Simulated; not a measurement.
Quasiparticle levels of LiBr (Fm-3m)

All numbers below come from an electronic-structure code, G0W0@PBE, full frequency by contour deformation, soft PAW set, first generation, band sums completed.

Input:

```json
{
 "crystal": {"lattice": [[0.0, 2.72, 2.72], [2.72, 0.0, 2.72], [2.72, 2.72, 0.0]], "atoms": [{"symbol": "Li", "position": [0.0, 0.0, 0.0]}, {"symbol": "Br", "position": [0.5, 0.5, 0.5]}]},
 "basis": {"precision": "f64", "xc_grid": 2},
 "kpoints": {"mp_grid": {"grid": [4, 4, 4], "shift": [0, 0, 0]}},
 "hamiltonian": {"xc": "pbe", "dispersion": "none", "pseudopotentials": {"kind": "paw"}},
 "magnetization": {"spin_polarized": false},
 "scf": {"lower_state_search": "off", "max_iter": 200, "occupations": {"method": "fixed"}, "convergence": {"dr2_threshold": "1e-10 eV"}},
 "output": {},
 "gw": {"n_empty_bands": 106, "ecut_chi": 200, "ecutfock_ratio": 2, "qp_bands": ["v1", "c1"], "screening": {"model": "contour_deformation"}, "band_sum": "completed"}
}
```

Linearised quasiparticle energies, zero at the top filled Kohn-Sham level among these points. VB is the top filled band, CB the lowest empty one. The wave cutoff came out at 420 eV.

```csv
k,band,ε_KS (eV),Σx − Vxc (eV),Σc (eV),Z,ε_QP (eV)
Γ,VB,0.00,-3.65,1.16,0.80,-1.99
Γ,CB,5.09,4.30,-3.87,0.84,5.44
```

The gap (direct at Γ) opens from 5.09 eV to 7.44 eV.

Electronic (ion-clamped) dielectric constant on this mesh, from the head of the inverse dielectric matrix: 3.4.

Soft PAW datasets can miss an all-electron G0W0 gap by more than 5 %. This ran on a trial build of the method. The cell is a model at fixed atoms and needn't be the relaxed known crystal. Spin-orbit coupling is left out. The mesh is coarse, so these are values at the stated settings, not converged ones. The response is still cut, so the gap isn't quite at its basis limit. The build that completes the sums treats q → 0 its own way, which shifts gaps on a coarse mesh by up to tenths of an eV.
